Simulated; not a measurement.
## ZnCd3S4: relaxed-ion elastic tensor

All numbers below come from DFT PBE, scalar-relativistic, plane waves, PAW. Settings: 420 eV plane-wave cutoff, Γ-centred 8×8×4 mesh, fixed occupations. No spin polarisation.

Equilibrium structure at this level:
```xyz
8
Lattice="4.0872 0.0000 0.0000 0.0000 4.0872 0.0000 0.0000 0.0000 11.7069" Properties=species:S:1:pos:R:3 pbc="T T T"
Zn    0.0000    0.0000    0.0000
Cd    2.0436    2.0436    2.7897
Cd    0.0000    0.0000    5.8534
Cd    2.0436    2.0436    8.9172
S     2.0436    0.0000    4.3216
S     0.0000    2.0436    7.3853
S     2.0436    0.0000   10.4547
S     0.0000    2.0436    1.2522
```

It was reached by relaxing an invented guess, and it needn't be the stable form of this composition.

Q: Give the relaxed-ion elastic constants (GPa, Voigt order xx yy zz yz xz xy, on the Cartesian axes of the cell above).

A:
```
89.1 30.8 49.2  0.0  0.0  0.0
30.8 89.1 49.2  0.0  0.0  0.0
49.2 49.2 74.9  0.0  0.0  0.0
 0.0  0.0  0.0 28.5  0.0  0.0
 0.0  0.0  0.0  0.0 28.5  0.0
 0.0  0.0  0.0  0.0  0.0 11.8
```

Q: Is the crystal stable against homogeneous strain?

A: Yes: the least eigenvalue of the tensor is 11.8 GPa.

Q: And the moduli of a polycrystal (Hill averages)?

A: B = 57 GPa, G = 20 GPa, E = 54 GPa, ν = 0.34.

Timing: a run of the PBE elastic-constant calculation behind this (8 atoms in its input) took 19 min of wall time on 4 threads of Arm Neoverse V2, with a peak memory of 1.5 GiB. The command was `dft run input.yaml --threads 4 --pin off --max-ram 8192MiB --backend cpu --events-out ev --progress --plain --runs-dir out`. The host was shared, so the time is rough. The program was a development build.
